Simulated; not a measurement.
# Two states of VO

```
CELL_PARAMETERS angstrom
2.19346 2.19346 0.00000
-2.19346 2.19346 0.00000
0.00000 0.00000 4.38693
ATOMIC_POSITIONS crystal
V 0.00000 0.00000 0.00000
V 0.50000 0.50000 0.50000
O 0.00000 0.00000 0.50000
O 0.50000 0.50000 0.00000
```

The numbers come from plane-wave PAW DFT: PBE, with U_eff = 4.78 eV on V d (all-electron-ortho-atomic projectors), 420 eV, 7×7×5 Γ-centred k points, gaussian occupations (width 0.0257 eV). Nothing was relaxed.

State A: V1 down, V2 up (collinear spin). State B: V1 up, V2 up (collinear spin).

Compare the two self-consistent states.

State A is lower by 92.5 meV an atom at zero smearing.

```
state  free energy (meV/atom)  largest moment in a small sphere (μB)  net moment (μB/cell)  gap on mesh (eV)  pressure (GPa)  largest force (eV/Å)
    A                     0.0                                   2.29                  0.00              2.75             6.5                  0.00
    B                    92.5                                   2.33                  6.00              1.93            10.9                  0.00
```

Origin: a known structure type with other elements, at an estimated volume, so it need not be a known compound. Caveats: an odd or shifted mesh can miss the band edges, so this level's true gap may be smaller; atoms or cell far from equilibrium.

Of two timed runs behind this (inputs of 4 atoms), the shorter took 26 s of wall time and the longer 1.7 min, on one thread (processor not recorded). The program was a development build.
